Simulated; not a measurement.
## Trial structures of Y2Be2N: starts and ends

Theory: DFT PBE, scalar-relativistic, plane waves, PAW. Settings: cutoff 420 eV, Γ-centred meshes spaced at most about 0.3 Å⁻¹, and about 0.25 Å⁻¹ or finer for metals (2π included), Gaussian smearing. No spin polarisation in the final relaxations.

Each guess was relaxed in cell and atoms at zero pressure, within the symmetry of its start. Temperature and zero-point effects are left out. Coordination counts Be or Y atoms around N (for each partner element, those within 1.25 times its shortest distance or 1.15 times the sum of covalent radii, where it is the nearest in units of that sum or under 1.3; a plus sign parts groups by distance over the sum of covalent radii).

```
guess      made from  start group  V start (Å³/atom)  end group  V end (Å³/atom)  coordination at the end  gap on mesh (eV)  E over the lowest end (meV/atom)
    1    random cell         Immm                8.7     I4/mmm             16.6                      N 6                 0                                 0
    2  Ho2InNi2 type         Cmmm               15.1       Cmmm             15.4                      N 8                 0                               674
    3    random cell       P4/mmm               17.9     P4/mmm             24.6                      N 2                 0                              1195
    4    random cell        P-3m1               17.2      P-3m1             17.1                    N 2+6                 0                               598
    5  Pr2Ni2Sn type         Immm               14.6       Immm             15.6                    N 8+4                 0                               565
    6    random cell       P6/mmm               17.5          ?                ?                        ?                 ?                                 ?
    7    random cell        P-3m1               16.0      P-3m1             17.1                      N 6                 0                               301
```

Guess 6 as it starts:

```cif
data_structure
_symmetry_space_group_name_H-M 'P6/mmm'
_symmetry_Int_Tables_number 191
_cell_length_a 4.5138
_cell_length_b 4.5138
_cell_length_c 4.9691
_cell_angle_alpha 90.000
_cell_angle_beta 90.000
_cell_angle_gamma 120.000
_cell_volume 87.68
loop_
_atom_site_label
_atom_site_type_symbol
_atom_site_symmetry_multiplicity
_atom_site_Wyckoff_symbol
_atom_site_fract_x
_atom_site_fract_y
_atom_site_fract_z
_atom_site_occupancy
Y1 Y 2 c 0.33333 0.66667 0.00000 1
Be1 Be 2 e 0.00000 0.00000 0.73445 1
N1 N 1 a 0.00000 0.00000 0.00000 1
```

Q: Fill in the missing row: what does this guess relax into, and where does it rank?

A: It ends in space group P6/mmm (No. 191), with a = 4.780 Å, c = 4.891 Å, 19.4 Å³/atom and no gap. It lies 1.12 eV/atom over the lowest end, above guess 2 and below guess 3. Counting Be or Y atoms around N, this end has N 2+6 and the lowest (guess 1) has N 6.

```xyz
5
Lattice="4.7797 0.0000 0.0000 -2.3898 4.1393 0.0000 0.0000 0.0000 4.8915" Properties=species:S:1:pos:R:3 pbc="T T T"
Y     0.0000    2.7595    0.0000
Y     2.3898    1.3798    0.0000
Be    0.0000    0.0000    3.3873
Be    0.0000    0.0000    1.5041
N     0.0000    0.0000    0.0000
```

Formation energies are uncorrected and refer to the elements' standard structures at the same level (N₂ as a molecule).

Q: Is the lowest end bound against the elements?

A: Yes: its formation energy is −0.62 eV/atom. It lies below the elements, which doesn't yet make it stable against other compounds or structures.

A magnetic state wasn't ruled out in cells without spin, among them P4/mmm. Cells relaxed within their symmetry can be saddle points. A lower structure may well exist outside this small set. Some structure types and database cells were kept out of the candidates from the start, so a known form may be missing.

Timing: 7 of the runs behind this (PBE cell relaxation; inputs of 5 atoms) took 25 s to 1.9 min of wall time each (median 41 s), on one thread of Intel Xeon 6975P-C (Granite Rapids). Launch command: `dft run input.yaml --threads 1 --pin off --max-ram 2560MiB --backend cpu --events-out ev --progress --plain --runs-dir out`. The hosts were shared with other jobs. The program was a development build.
